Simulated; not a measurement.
Theory: DFT PBE, scalar-relativistic, plane waves, PAW. All cells share a 420 eV cutoff and Γ-centred k meshes spaced at most about 0.3 Å⁻¹ (about 0.25 or finer for metals, 2π included). No spin polarisation.

These are static total energies at zero pressure.

Two forms of In3O were relaxed alike.

A.

```
CELL_PARAMETERS angstrom
2.88232 -1.66375 0.00000
2.88232 1.66375 0.00000
-1.87467 0.00000 9.53190
ATOMIC_POSITIONS crystal
In 0.52561 0.52561 0.83480
In 0.30714 0.30714 0.19117
In 0.43249 0.43249 0.51989
O 0.23133 0.23133 0.95414
```

B.

```
CELL_PARAMETERS angstrom
3.33111 0.00000 0.00000
-1.66556 2.88483 0.00000
0.00000 0.00000 9.11674
ATOMIC_POSITIONS crystal
In 0.66667 0.33333 0.83027
In 0.33333 0.66667 0.16973
In 0.00000 0.00000 0.50000
O 0.00000 0.00000 0.00000
```

Problem. Which form is favoured at zero pressure, and by what margin per atom?

Solution. A is lower, by 83 meV/atom. A has space group Cm (No. 8), 22.9 Å³/atom and no gap on its mesh; B has space group P-3m1 (No. 164), 21.9 Å³/atom and no gap. Counting In atoms around O (those within 1.25 times the shortest such distance or 1.15 times the sum of covalent radii; the shortest distance is added where it is long for a bond), A has O 4 and B has O 6 from 2.5 Å. The lower one is the more open, so pressure narrows the difference. Origin: A, invented, then shaken at random and relaxed again; B, invented.

In Cm, P-3m1 an odd number of electrons in the primitive cell allows no gap without spin; a larger cell or a magnetic state could open one. Cells relaxed within their symmetry can be saddle points.
